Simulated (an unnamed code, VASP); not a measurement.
# Two plane-wave programs on Li4F

INCAR

```
PREC     = Accurate       # precision mode
ENCUT    = 600            # plane-wave cutoff, eV
EDIFF    = 1E-6           # SCF threshold, eV
ISMEAR   = 0              # smearing method
SIGMA    = 0.1            # smearing width, eV
LREAL    = False          # projectors in reciprocal space
LASPH    = True           # aspherical terms in the spheres
NELM     = 60             # most SCF steps
ALGO     = Normal         # electronic algorithm
ISIF     = 3              # what is computed and relaxed
LWAVE    = False          # write WAVECAR
LCHARG   = False          # write CHGCAR
GGA      = PE             # functional
IBRION   = 2              # ionic algorithm
NSW      = 90             # ionic steps
EDIFFG   = -0.04          # ionic threshold
```

KPOINTS

```
regular mesh
0
Gamma
  6 6 6
```

POSCAR

```
Li4F
1.0
   -1.9134330400      1.9134330400      3.6178163400
    1.9134330400     -1.9134330400      3.6178163400
    1.9134330400      1.9134330400     -3.6178163400
Li F
4 1
Direct
    0.2450000000      0.2450000000      0.0000000000
    0.7550000000      0.7550000000      0.0000000000
    0.5000000000      0.0000000000      0.5000000000
    0.0000000000      0.5000000000      0.5000000000
    0.0000000000      0.0000000000      0.0000000000
```

Input for the unnamed code:

```yaml
crystal:
  lattice:
    - [-1.91343304, 1.91343304, 3.61781634]
    - [1.91343304, -1.91343304, 3.61781634]
    - [1.91343304, 1.91343304, -3.61781634]
  atoms:
    - { symbol: Li, position: [0.245, 0.245, 0.0] }
    - { symbol: Li, position: [0.755, 0.755, 0.0] }
    - { symbol: Li, position: [0.5, 0.0, 0.5] }
    - { symbol: Li, position: [0.0, 0.5, 0.5] }
    - { symbol: F, position: [0.0, 0.0, 0.0] }
basis:
  ecutwfc: 420
kpoints:
  mp_grid: { grid: [6, 6, 6] }
hamiltonian:
  xc: pbe
scf:
  occupations: { method: gaussian, width: 0.1 }
  lower_state_search: "off"
output:
  forces: true
  stress: true
  eigenvalues: true
relax:
  adjacent_minimum: "off"
  f_tol: 0.04
  max_steps: 70
  cell: { stress_tol: 0.4 }
```

Change from the starting cell: species swapped into the PbF4 type (I4/mmm, No. 139).

Alike in both runs: task relaxation of cell and atoms; functional PBE; k mesh 6 × 6 × 6; occupations gaussian, width 0.1 eV; no spin polarisation.

```csv
,VASP,unnamed code
version,VASP 6.6.1,unnamed code
potentials or method,"VASP PAW PBE potentials, release 64 (Li_sv, F)","scalar-relativistic, plane waves, PAW"
plane-wave cutoff (eV),600,420
valence electrons in the cell,19,19
```

|  | VASP | unnamed code | unnamed code less VASP |
| --- | --- | --- | --- |
| gap on the k mesh at the Fermi level, each at its own relaxed structure (eV) | none | none | - |
| relaxed volume (Å³/atom) | 15.05 | 15.69 | +0.633 |
| relaxed cell length with the largest relative difference (Å) | 5.241 | 5.387 | +0.1466 |
| energy change over the relaxation (meV/atom) | -208 | -224 | -16.3 |

A gap of «none» marks a metal or a gap that the smearing closes.

Caveats: the k mesh is coarse (spacing up to 0.39 Å⁻¹), so the values aren't converged; the cutoff is under 1.25 times the usual one of these potentials, so pressure, stress and relaxed cells hold a basis-set (Pulay) error (VASP); the volume moved by over 15 % (VASP); an odd number of electrons without spin polarisation forces a metal; a magnetic or distorted state may lie lower.

Run times:

|  | unnamed code | VASP |
| --- | --- | --- |
| wall time | 21 s | not given |
| run on | 1 thread | 1 core |
| processor | Arm Neoverse V1 | Intel Xeon Platinum 8559C (Emerald Rapids) |
| launch command | `dft run input.yaml --threads 1 --pin off --max-ram 2560MiB --backend cpu --events-out ev --progress --plain --runs-dir out` | `mpirun -np 1 vasp_std > vasp.out` |

Each time is that of a single run on a host shared with other jobs, which can slow it. The unnamed code's time covers its whole relaxation, of 10 steps. The unnamed code was a development build. These times show the scale of the cost.
